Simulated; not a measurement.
Ordered cells of In(N,As) on the zincblende lattice

Small ordered supercells, each relaxed with r2SCAN in a PAW code; x is the share of As. They stand for particular orderings, not for the random alloy. The cells were built from prototypes, so some may not be known phases; no magnetic order is allowed.

In₄AsN₃ (I-42m, 8 atoms):
Space group I-42m (No. 121). a = 5.310 Å, b = 5.310 Å, c = 10.324 Å, α = 90.00°, β = 90.00°, γ = 90.00°

| atom | site | symmetry | x | y | z |
| --- | --- | --- | --- | --- | --- |
| N | 4d | -4.. | 0.5000 | 0.0000 | 0.2500 |
| In | 8i | ..m | 0.2804 | 0.7196 | 0.1375 |
| N | 2b | -42m | 0.5000 | 0.5000 | 0.0000 |
| As | 2a | -42m | 0.0000 | 0.0000 | 0.0000 |

In₃AsN₂ (Imm2, 6 atoms):
Space group Imm2 (No. 44). a = 3.763 Å, b = 11.395 Å, c = 5.336 Å, α = 90.00°, β = 90.00°, γ = 90.00°
```
atom  site  symmetry       x       y       z
   N    4d       m..  0.0000  0.3270  0.0002
  In    4d       m..  0.5000  0.3102  0.2169
  As    2a       mm2  0.0000  0.0000  0.9930
  In    2b       mm2  0.5000  0.0000  0.3228
```

In₂AsN (Cm, 8 atoms):
Space group Cm (No. 8). a = 12.912 Å, b = 3.912 Å, c = 6.812 Å, α = 90.00°, β = 100.82°, γ = 90.00°
```csv
atom,site,symmetry,x,y,z
N,2a,m,0.4960,0.5000,0.9846
As,2a,m,0.0038,0.5000,0.5120
N,2a,m,0.2591,0.0000,0.7678
As,2a,m,0.2430,0.5000,0.2286
In,2a,m,0.0385,0.5000,0.1433
In,2a,m,0.0858,0.0000,0.7378
In,2a,m,0.3248,0.5000,0.9031
In,2a,m,0.2989,0.0000,0.4728
```

In₃As₂N (Imm2, 6 atoms):
Space group Imm2 (No. 44). a = 4.042 Å, b = 12.261 Å, c = 5.672 Å, α = 90.00°, β = 90.00°, γ = 90.00°
```tsv
atom	site	symmetry	x	y	z
N	2a	mm2	0.0000	0.0000	0.0034
In	2b	mm2	0.5000	0.0000	0.1943
As	4d	m..	0.0000	0.3363	0.9948
In	4d	m..	0.5000	0.3557	0.2814
```

In₄As₃N (P-4m2, 8 atoms):
Space group P-4m2 (No. 115). a = 4.136 Å, b = 4.136 Å, c = 11.525 Å, α = 90.00°, β = 90.00°, γ = 90.00°
```csv
atom,site,symmetry,x,y,z
N,1a,-4m2,0.0000,0.0000,0.0000
In,2g,2mm.,0.0000,0.5000,0.9136
As,2f,2mm.,0.5000,0.5000,0.7758
In,2g,2mm.,0.5000,0.0000,0.6386
As,1d,-4m2,0.0000,0.0000,0.5000
```

d is direct, i indirect.
```json
{"cell": "In4AsN3 (I-42m, 8 atoms)", "x": "0.250", "volume (Å³/atom)": "18.20", "gap, PBE (eV)": "0.01 d (Γ)", "gap, r2SCAN (eV)": "0.01 i (N–Γ (0.90) → Γ)", "gap, PBE+SOC (eV)": "0"}
{"cell": "In3AsN2 (Imm2, 6 atoms)", "x": "0.333", "volume (Å³/atom)": "19.07", "gap, PBE (eV)": "none (overlap 0.14)", "gap, r2SCAN (eV)": "none (overlap 0.08)", "gap, PBE+SOC (eV)": "none (overlap 0.14)"}
{"cell": "In2AsN (Cm, 8 atoms)", "x": "0.500", "volume (Å³/atom)": "21.13", "gap, PBE (eV)": "none (overlap 0.08)", "gap, r2SCAN (eV)": "none (overlap 0.05)", "gap, PBE+SOC (eV)": "none (overlap 0.06)"}
{"cell": "In3As2N (Imm2, 6 atoms)", "x": "0.667", "volume (Å³/atom)": "23.42", "gap, PBE (eV)": "none (overlap 0.06)", "gap, r2SCAN (eV)": "0", "gap, PBE+SOC (eV)": "none (overlap 0.02)"}
{"cell": "In4As3N (P-4m2, 8 atoms)", "x": "0.750", "volume (Å³/atom)": "24.65", "gap, PBE (eV)": "none (overlap 0.01)", "gap, r2SCAN (eV)": "0", "gap, PBE+SOC (eV)": "0.06 d (Γ–Z (0.20))"}
```

Only the levels marked +SOC include spin-orbit coupling.

Overlapping bands make a metal at that level, for which these meshes are coarse; small forces, stresses and energy differences are uncertain. A small overlap in a semilocal functional can be an artefact that a hybrid or GW lifts.

Where an edge lies off the special points, it is a point of the mesh or the k point where a search put PBE's edge or least direct gap, reused for the other functionals, whose own edges may lie a little apart; PBE's own value is read along its path and can be a few hundredths of an eV high.

Small gaps with spin-orbit coupling can be splittings of inverted bands, not the fundamental gap; semilocal functionals often invert bands that the real crystal keeps in order.

Cost: 24 timed runs behind this (inputs of 6 to 8 atoms) took 16 s to 2.6 min of wall time each (median 53 s), on 4 threads of various Arm Neoverse and Intel Xeon processors. For example: PBE band structure (5 runs), 16 to 25 s each; r2SCAN single point (5 runs), 18 to 43 s each; PBE relaxation (4 runs), 48 s to 2.6 min each; r2SCAN relaxation (5 runs), 53 s to 2.2 min each. Launch command: `dft run input.yaml --threads 4 --pin off --max-ram 6451MiB --backend cpu --events-out ev --progress --plain --runs-dir out`. Each time covers all that its run computed. The hosts were shared with other jobs. The program was a development build.
